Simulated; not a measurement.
## Trial structures of LaAlS3

LaAlS3 was placed in 5 structures, borrowed from other compounds or built from prototypes, and relaxed with PBEsol and then r2SCAN+rVV10 in a PAW code, symmetry kept. Energies are static, from a final single point; gaps are the least over its mesh and special points. Simulated, non-magnetic, generated structures, which need not be known phases.

```json
{"start": "NaNbO3 type (No. 161)", "ends in": "R-3c", "volume (Å³/atom)": "20.31", "energy, r2SCAN+rVV10 (meV/atom)": "0", "gap, r2SCAN+rVV10 (eV)": "1.77", "shaken (PBEsol)": "not tested"}
{"start": "CsInF3 type (No. 225)", "ends in": "Pm-3m", "volume (Å³/atom)": "20.10", "energy, r2SCAN+rVV10 (meV/atom)": "150", "gap, r2SCAN+rVV10 (eV)": "0.30", "shaken (PBEsol)": "not tested"}
{"start": "SrTiO3 type (No. 140)", "ends in": "I4/mcm", "volume (Å³/atom)": "20.14", "energy, r2SCAN+rVV10 (meV/atom)": "18", "gap, r2SCAN+rVV10 (eV)": "1.63", "shaken (PBEsol)": "not tested"}
{"start": "KZnF3 type (No. 221)", "ends in": "Pm-3m", "volume (Å³/atom)": "20.10", "energy, r2SCAN+rVV10 (meV/atom)": "150", "gap, r2SCAN+rVV10 (eV)": "0.30", "shaken (PBEsol)": "falls 27 meV"}
{"start": "NaNbO3 type (No. 148)", "ends in": "R-3", "volume (Å³/atom)": "22.60", "energy, r2SCAN+rVV10 (meV/atom)": "100", "gap, r2SCAN+rVV10 (eV)": "2.55", "shaken (PBEsol)": "not tested"}
```
Energies count from the lowest cell; the last column tells what a randomly displaced small cell does when relaxed without symmetry, which tests only the distortions that fit it.

Of the symmetric cells the lowest is the one started from NaNbO3 type (No. 161), which ends in R-3c (No. 167), 18 meV an atom below the next (SrTiO3 type (No. 140)). Other structures, not tried here, could lie lower.

The start from CsInF3 type (No. 225) relaxes into the same structure as KZnF3 type (No. 221). The cells shaken are PBEsol's, whose volumes can differ from those tabled by ten per cent. The falls are PBEsol's, in meV an atom on the shaken cell's own mesh; a cell that falls isn't a minimum, and its place in the table may change once it distorts.

The cells in order of energy (the first three):
- NaNbO3 type (No. 161): R-3c, 20.31 Å³ an atom. La is surrounded by 9 S at 2.83–3.28 Å; Al is surrounded by 6 S at 2.40 Å; S is surrounded by 2 Al at 2.40 Å and 3 La at 2.83–3.28 Å.
- SrTiO3 type (No. 140): I4/mcm, 20.14 Å³ an atom. La has 8 S at 2.94–3.22 Å; Al has 6 S at 2.36–2.43 Å; S has 2 Al at 2.36 Å and 2 La at 2.94 Å; S has 2 Al at 2.43 Å and 4 La at 3.22 Å.
- NaNbO3 type (No. 148): R-3, 22.60 Å³ an atom. La has 6 S at 2.80–2.97 Å; Al has 6 S at 2.44–2.46 Å; S has 2 Al at 2.44–2.46 Å and 2 La at 2.80–2.97 Å.

The lowest symmetric cell:
```
La Al S
1.0
     3.37106    1.94628    5.15896
    -3.37106    1.94628    5.15896
     0.00000   -3.89256    5.15896
La Al S
2 2 6
Direct
  0.74430 0.74430 0.74430
  0.24430 0.24430 0.24430
  0.99430 0.99430 0.99430
  0.49430 0.49430 0.49430
  0.74430 0.32442 0.16418
  0.16418 0.74430 0.32442
  0.32442 0.16418 0.74430
  0.82442 0.24430 0.66418
  0.24430 0.66418 0.82442
  0.66418 0.82442 0.24430
```

Spin-orbit coupling is left out.

Wall-clock times with 5 to 10 atoms in the input: r2SCAN+rVV10 single point (5 runs), 7.2 to 40 s each; PBEsol relaxation (6 runs), 6.4 s to 5.9 min each; r2SCAN+rVV10 relaxation (5 runs), 16 s to 1.7 min each. They ran on 2 to 4 threads of various AMD EPYC, Arm Neoverse and Intel Xeon processors. Launch command of the longest: `dft run input.yaml --threads 2 --pin off --max-ram 2211MiB --backend cpu --events-out ev --progress --plain --runs-dir out`. Each time covers all that its run computed. The hosts were shared, and the program was a development build.
